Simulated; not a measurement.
Relaxing an invented AlAs structure

Level of theory: DFT PBE+D3(BJ), scalar-relativistic, plane waves, PAW. Cutoff 420 eV, Gaussian smearing, Γ-centred meshes. Cell and atoms relax on a converged mesh. The steps can't lower the symmetry of their start. No spin polarisation.

Recipe of this trial structure of AlAs: sheets of the ZnAs type stacked in turn (P-3m1, No. 164) (elements of the layers in order: AlAs (ZnAs type), AlAs (ZnAs type)). A sheet's type names the database crystal that the layer was cut from.

```cif
data_structure
_symmetry_space_group_name_H-M 'P 1'
_symmetry_Int_Tables_number 1
_cell_length_a 4.1447
_cell_length_b 4.1447
_cell_length_c 13.2291
_cell_angle_alpha 90.000
_cell_angle_beta 90.000
_cell_angle_gamma 120.000
_cell_volume 196.81
loop_
_atom_site_label
_atom_site_type_symbol
_atom_site_fract_x
_atom_site_fract_y
_atom_site_fract_z
_atom_site_occupancy
Al1 Al 0.00000 0.00000 0.81876 1
Al2 Al 0.33333 0.66667 0.68124 1
Al3 Al 0.00000 0.00000 0.18124 1
Al4 Al 0.66667 0.33333 0.31876 1
As1 As 0.00000 0.00000 0.62246 1
As2 As 0.33333 0.66667 0.87754 1
As3 As 0.00000 0.00000 0.37754 1
As4 As 0.66667 0.33333 0.12246 1
```

The zero of energy is the elements' standard structures at the same level; no fitted shifts are applied.

Task: What does it relax into?

Result: The symmetry stays P-3m1 (No. 164). The volume per atom shrinks by 5.8 %, from 24.6 to 23.2 Å³. The shortest distance goes from 2.52 Å (Al–As) to 2.46 Å (Al–As). The energy falls by about 0.04 eV/atom (the start's value is from the coarse mesh). Conventional cell: a = 3.993 Å, c = 13.433 Å. Al on its first site is surrounded by 3 As at 2.46 Å, 1 As at 2.64 Å and 3 Al at 2.91 Å; Al on its second site is surrounded by 3 As at 2.46 Å, 1 As at 2.64 Å and 3 Al at 2.91 Å; As on its first site is surrounded by 3 Al at 2.46 Å and 1 Al at 2.64 Å; As on its second site has 3 Al at 2.46 Å and 1 Al at 2.64 Å.

```cif
data_structure
_symmetry_space_group_name_H-M 'P-3m1'
_symmetry_Int_Tables_number 164
_cell_length_a 3.9928
_cell_length_b 3.9928
_cell_length_c 13.4330
_cell_angle_alpha 90.000
_cell_angle_beta 90.000
_cell_angle_gamma 120.000
_cell_volume 185.46
loop_
_atom_site_label
_atom_site_type_symbol
_atom_site_symmetry_multiplicity
_atom_site_Wyckoff_symbol
_atom_site_fract_x
_atom_site_fract_y
_atom_site_fract_z
_atom_site_occupancy
Al1 Al 2 c 0.00000 0.00000 0.82720 1
Al2 Al 2 d 0.33333 0.66667 0.69462 1
As1 As 2 c 0.00000 0.00000 0.63040 1
As2 As 2 d 0.33333 0.66667 0.89138 1
```

Task: How does it come out in energy, and is it a metal?

Result: The energy over the elements is −0.247 eV/atom. The gap on the 12×12×4 mesh of the 8-atom cell is 0.68 eV.

A negative formation energy is needed for stability but isn't enough: competing phases decide.

The last run used Gaussian smearing of 0.01 eV. Kohn–Sham gaps at this level usually fall short of measured ones. A structure relaxed within its symmetry needn't be a true minimum. In all, the 2 runs took 7.4 min on 1 thread of Intel(R) Xeon(R) Processor @ 2.50GHz (Skylake/Cascade Lake), on a shared host.
